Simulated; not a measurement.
The calculation used DFT PBE, scalar-relativistic, plane waves, PAW. Settings: cutoff 420 eV, Γ-centred meshes spaced at most about 0.3 Å⁻¹, and about 0.25 Å⁻¹ or finer for metals (2π included), Gaussian smearing. No spin polarisation.

These are static total energies at zero pressure.

Question: Order these relaxed structures of CsLi2GaN2 by energy, lowest first, with the energy over the lowest of them.
A.

```xyz
12
Lattice="6.3064 0.0000 0.0000 2.4555 6.1023 0.0000 2.3041 1.3817 7.1458" Properties=species:S:1:pos:R:3 pbc="T T T"
Cs    4.3070    3.3725    1.9671
Cs    6.7590    4.1115    5.1787
Li    7.1695    6.4608    2.4629
Li    8.3087    7.1553    6.0876
Li    2.7573    0.3287    1.0582
Li    3.8964    1.0231    4.6828
Ga    0.0000    0.0000    0.0000
Ga    1.1520    0.6909    3.5729
N     5.2834    6.6231    3.0567
N     6.4080    7.0168    6.7087
N     4.6579    0.4672    0.4370
N     5.7825    0.8608    4.0890
```

B.

```xyz
6
Lattice="3.4867 0.0000 0.0000 -1.7433 3.0195 0.0000 0.0000 0.0000 9.2872" Properties=species:S:1:pos:R:3 pbc="T T T"
Cs    0.0000    0.0000    1.1602
Li    1.7433    1.0065    3.4120
Li    1.7433    1.0065    6.7258
Ga    0.0000    2.0130    5.0616
N     0.0000    0.0000    5.9795
N     0.0000    2.0130    3.1785
```

C.

```xyz
6
Lattice="5.1719 0.0000 0.0000 -2.5859 4.4790 0.0000 0.0000 0.0000 7.5242" Properties=species:S:1:pos:R:3 pbc="T T T"
Cs    0.0000    0.0000    0.0000
Li    0.0000    2.9860    2.4595
Li    0.0000    2.9860    5.0646
Ga    0.0000    0.0000    3.7621
N     0.0000    2.9860    6.9327
N     0.0000    2.9860    0.5915
```

D.

```xyz
6
Lattice="-2.2672 2.2672 5.0084 2.2672 -2.2672 5.0084 2.2672 2.2672 -5.0084" Properties=species:S:1:pos:R:3 pbc="T T T"
Cs    0.0000    0.0000    5.0084
Li    2.2672    0.0000    2.5042
Li    0.0000    2.2672    2.5042
Ga    0.0000    0.0000    0.0000
N     0.0000    0.0000    8.2439
N     0.0000    0.0000    1.7728
```

Answer: A (0 meV/atom), D (185 meV/atom), B (201 meV/atom), C (349 meV/atom). Forms: A P-1; D I4/mmm; B P3m1; C P-6m2. Counting N atoms around Cs, Ga and Li (those within 1.25 times the shortest such distance or 1.15 times the sum of covalent radii; a plus sign parts nearer from farther groups; the shortest distance is added where it exceeds 1.18 times the sum of covalent radii): A has Cs 5, Li 3, Ga 2; D has Cs 2+8, Li 4 from 2.4 Å, Ga 2; B has Cs 3, Li 3, Ga 1+3; C has Cs 6, Li 1, Ga 6+6 from 4.4 Å. C holds N–N pairs (shortest 1.18 Å) (bonds between like non-metal atoms; other contacts aren't counted). Origin: A, invented, then shaken at random and relaxed again; B, C and D, invented.

The k mesh leaves some 4 meV/atom of noise in the energy of each metallic cell. A magnetic state wasn't ruled out in cells without spin, among them P3m1, P-6m2. Cells relaxed within their symmetry can be saddle points. Some candidate types were left out of the draw beforehand, so a known form may be missing.
